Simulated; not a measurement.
The calculation used DFT PBE, scalar-relativistic, plane waves, PAW. All cells share a 420 eV cutoff and Γ-centred k meshes spaced about 0.3 Å⁻¹ or finer (0.25 for metals, 2π included). No spin polarisation.

A search over trial structures of Cd3O gave this relaxed cell.

```cif
data_structure
_symmetry_space_group_name_H-M 'P-3m1'
_symmetry_Int_Tables_number 164
_cell_length_a 3.3562
_cell_length_b 3.3562
_cell_length_c 15.1364
_cell_angle_alpha 90.000
_cell_angle_beta 90.000
_cell_angle_gamma 120.000
_cell_volume 147.65
loop_
_atom_site_label
_atom_site_type_symbol
_atom_site_symmetry_multiplicity
_atom_site_Wyckoff_symbol
_atom_site_fract_x
_atom_site_fract_y
_atom_site_fract_z
_atom_site_occupancy
Cd1 Cd 1 a 0.00000 0.00000 0.00000 1
Cd2 Cd 2 d 0.33333 0.66667 0.18525 1
Cd3 Cd 1 b 0.00000 0.00000 0.50000 1
Cd4 Cd 2 d 0.66667 0.33333 0.34258 1
O1 O 2 d 0.66667 0.33333 0.09195 1
```

**Question.** Is this structure dynamically stable?

**Answer.** As far as tested, yes. The phonons on a 3×3×1 q mesh of the computed 8-atom cell show no imaginary mode. (Phonon run: 12×12×2 k mesh, Gaussian smearing of 0.10 eV.) After random moves of the atoms it relaxes back. The optical modes at Γ run from 22 to 382 cm⁻¹. Around Cd on a site of symmetry -3m lie 6 O at 2.39 Å and 12 Cd at 3.36–3.41 Å; Cd on a site of symmetry 3m is surrounded by 3 O at 2.40 Å, 3 Cd at 3.07 Å and 9 Cd at 3.36–3.41 Å; Cd on a second site of symmetry -3m has 6 Cd at 3.07 Å and 6 Cd at 3.36 Å; O is surrounded by 6 Cd at 2.39–2.40 Å, 9 O at 3.36–3.39 Å and 1 Cd at 3.79 Å; 1 more site not described.

Phonons of metals hang on the k mesh and the smearing.

Wall time of the runs, where recorded: PBE cell relaxation (8 atoms), 47 s on one thread; PBE phonon run, 15 min on 3 threads. They ran on AMD EPYC 9R45 (Zen 5). Launch command of the longer: `dft run input.yaml --threads 3 --pin off --max-ram 7680MiB --backend cpu --events-out ev --progress --plain --runs-dir out`. This isn't a like-for-like benchmark. The hosts were shared, and the program was a development build.
